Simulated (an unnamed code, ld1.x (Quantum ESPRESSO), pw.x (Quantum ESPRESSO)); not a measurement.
From atom to crystal: TM potential for As (Z = 33)

```
Element                 : As (Z = 33)
Generator               : ld1.x (Quantum ESPRESSO) 7.5
Type                    : norm-conserving Troullier–Martins (Kleinman–Bylander form)
Functional              : PBE
Relativity              : scalar-relativistic
Frozen core             : [Ar] 3d10
Valence charge          : 5
Reference configuration : 4s2 4p2 (charge +1)
Partial waves           : 4s (bound): rc 1.25 bohr; 4p (bound): rc 1.75 bohr; 4d channel at 0.35 Ry: rc 1.90 bohr
Local potential         : all-electron potential smoothed inside 1.50 bohr (lloc = -2)
Core correction         : none
```

Atomic tests: cutoffs needed: 50 Ry and 140 Ry (the cutoffs (Ry, on a coarse ladder) from which the occupation-weighted sum of valence levels, in a spherical-Bessel basis at the reference potential, stays within 10 and 1 mRy of its value at 400 Ry); ghost test: no extra level below or beside the all-electron valence levels (s, p, d, f tested) (spherical-Bessel basis up to 400 Ry, 20 bohr box); largest excitation error: +194 meV (all-electron minus pseudo) for 4s1 4p0, out of 7 test configurations.

Crystal test: diamond As in pw.x 7.5, no spin, 8³ k-points, Fermi–Dirac smearing 0.01 Ry, cutoffs 170/680 Ry. The reference is all-electron LAPW (unnamed code) with the same functional, mesh and smearing; V0 and B0 come from Birch–Murnaghan fits to the pressures at five volumes. Errors are pseudo minus all-electron; Δ is the rms difference of the E(V) curves that follow from these fits, minima aligned, over ±6 % about the mean V0. Mesh and smearing are coarse, so the numbers serve the comparison and aren't converged zero-temperature values; the lattice is a test structure that the element need not adopt.

All-electron: a0 = 6.120 Å (V0 = 28.65 Å³/atom), B0 = 46.1 GPa.

Question: How far does the potential miss the all-electron equation of state?

Answer: mean pressure error (GPa): -0.73; a0 (Å): 6.088; a0 error (%): -0.53; B0 error (%): +1.7; Δ (meV/atom): 4.6. This is a poor potential for the solid.

```json
{"V (Å³/atom)": "27.211", "P all-electron (GPa)": "2.62", "P pseudo (GPa)": "1.79"}
{"V (Å³/atom)": "27.927", "P all-electron (GPa)": "1.24", "P pseudo (GPa)": "0.47"}
{"V (Å³/atom)": "28.643", "P all-electron (GPa)": "0.02", "P pseudo (GPa)": "-0.71"}
{"V (Å³/atom)": "29.359", "P all-electron (GPa)": "-1.07", "P pseudo (GPa)": "-1.75"}
{"V (Å³/atom)": "30.075", "P all-electron (GPa)": "-2.04", "P pseudo (GPa)": "-2.68"}
```

Question: At the middle volume, how do free energy and pressure move when the wave cutoff is lowered (ecutrho kept at four times it)?

Answer:

```tsv
cutoff (Ry)	shift of F (meV/atom)	shift of P (GPa)
76	+69.7	-1.07
102	+13.4	-0.12
136	+7.5	-0.18
```

The run at the middle volume (29 k-points, 7 iterations) took about 1.9 min on one core of a shared host (Intel(R) Xeon(R) Platinum 8375C CPU @ 2.90GHz, 32 threads, 248 GiB, load 19).
